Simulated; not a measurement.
**Polymorphs of Al4B3P**

The calculation used DFT PBE, scalar-relativistic, plane waves, PAW. Settings: cutoff 420 eV, Γ-centred meshes spaced at most about 0.3 Å⁻¹, and about 0.25 Å⁻¹ or finer for metals (2π included), Gaussian smearing. No spin polarisation.

The zero of energy is the elements' standard structures at the same level; no fitted shifts are applied. The references include black phosphorus.

These are static total energies at zero pressure. Only the structures computed here compete, so a lower one can exist. For metals, differences of a few meV/atom aren't resolved. The reference form of P is held partly by dispersion forces, which this level lacks.

Invented guesses were relaxed alike, and ends that match in structure were merged. ΔE counts from the first row. Coordination counts B or P atoms around Al (for each partner element, those within 1.25 times its shortest distance or 1.15 times the sum of covalent radii, where it is the nearest in units of that sum or under 1.3; a plus sign parts groups by distance over the sum of covalent radii; the shortest distance is added where it exceeds 1.18 times the sum of covalent radii; a slash parts the counts of unlike sites). The ends were matched against large subsets of the Crystallography Open Database and the Materials Project, so a missing match doesn't prove that a structure is unreported.

```csv
#,reached from,type and space group,atoms,Å³/atom,coordination,ΔE (meV/atom),gap on mesh (eV),in databases
1,a cell proposed by chemical analogy,P-3m1 (No. 164),16,11.9,Al 3/1+6 from 4.1 Å/9/12,0,0.00,no match
2,"a relaxed cell, shaken at random and relaxed again",Cm (No. 8),8,12.8,Al 5/6,30,0.00,no match
3,CrNi3Sb4 type (P-3m1),P-3m1 (No. 164),8,12.8,Al 6,97,0.00,no match
4,a cell proposed by chemical analogy,P3m1 (No. 156),8,12.1,Al 3/6/3+6,104,0.00,no match
```

The lowest: Space group P-3m1 (No. 164), trigonal, a = 3.039 Å, c = 23.823 Å. Al on its first site is surrounded by 3 P at 2.56 Å, 3 Al at 2.83 Å and 6 Al at 3.04 Å; Al on its second site is surrounded by 6 B at 2.39–2.43 Å and 3 P at 2.49 Å; Al on its third site is surrounded by 12 B at 2.38–2.42 Å; B on its first site has 3 B at 1.76 Å and 6 Al at 2.38–2.43 Å; P has 6 Al at 2.49–2.56 Å; 3 more sites not described. Its energy over the elements is +0.03 eV/atom. The formation energy is too near zero to say whether this cell lies below the elements. An observed structure of this formula, if there is one, may be missing.

```cif
data_structure
_symmetry_space_group_name_H-M 'P 1'
_symmetry_Int_Tables_number 1
_cell_length_a 3.0392
_cell_length_b 3.0392
_cell_length_c 23.8229
_cell_angle_alpha 90.000
_cell_angle_beta 90.000
_cell_angle_gamma 120.000
_cell_volume 190.56
loop_
_atom_site_label
_atom_site_type_symbol
_atom_site_fract_x
_atom_site_fract_y
_atom_site_fract_z
_atom_site_occupancy
Al1 Al 0.66667 0.33333 0.36032 1
Al2 Al 0.00000 0.00000 0.79239 1
Al3 Al 0.00000 0.00000 0.20761 1
Al4 Al 0.00000 0.00000 0.93064 1
Al5 Al 0.00000 0.00000 0.06936 1
Al6 Al 0.33333 0.66667 0.63968 1
Al7 Al 0.33333 0.66667 0.45358 1
Al8 Al 0.66667 0.33333 0.54642 1
B1 B 0.66667 0.33333 0.86303 1
B2 B 0.33333 0.66667 0.86045 1
B3 B 0.33333 0.66667 0.13697 1
B4 B 0.66667 0.33333 0.13956 1
B5 B 0.33333 0.66667 0.99934 1
B6 B 0.66667 0.33333 0.00066 1
P1 P 0.33333 0.66667 0.28180 1
P2 P 0.66667 0.33333 0.71820 1
```

The second: Space group Cm (No. 8), monoclinic, a = 6.272 Å, b = 3.454 Å, c = 9.495 Å, β = 96.0°. Around Al on its first site lie 2 B at 2.37 Å, 3 P at 2.53–2.57 Å, 1 B at 2.67 Å and 4 Al at 2.75–2.98 Å; around Al on its second site lie 3 B at 2.10–2.14 Å, 3 B at 2.32–2.35 Å and 1 Al at 2.58 Å; B on its first site has 2 B at 1.73–1.77 Å and 6 Al at 2.32–2.39 Å; P is surrounded by 6 Al at 2.41–2.57 Å; 4 more sites not described. Counting B or P atoms around Al, the first has Al 3/1+6 from 4.1 Å/9/12 and the second has Al 5/6. The first holds B–B nets (shortest 1.75 Å); the second holds B–B units of three or more atoms (shortest 1.73 Å). Cells relaxed within their symmetry can be saddle points. Some candidate types were left out of the draw beforehand, so a known form may be missing.
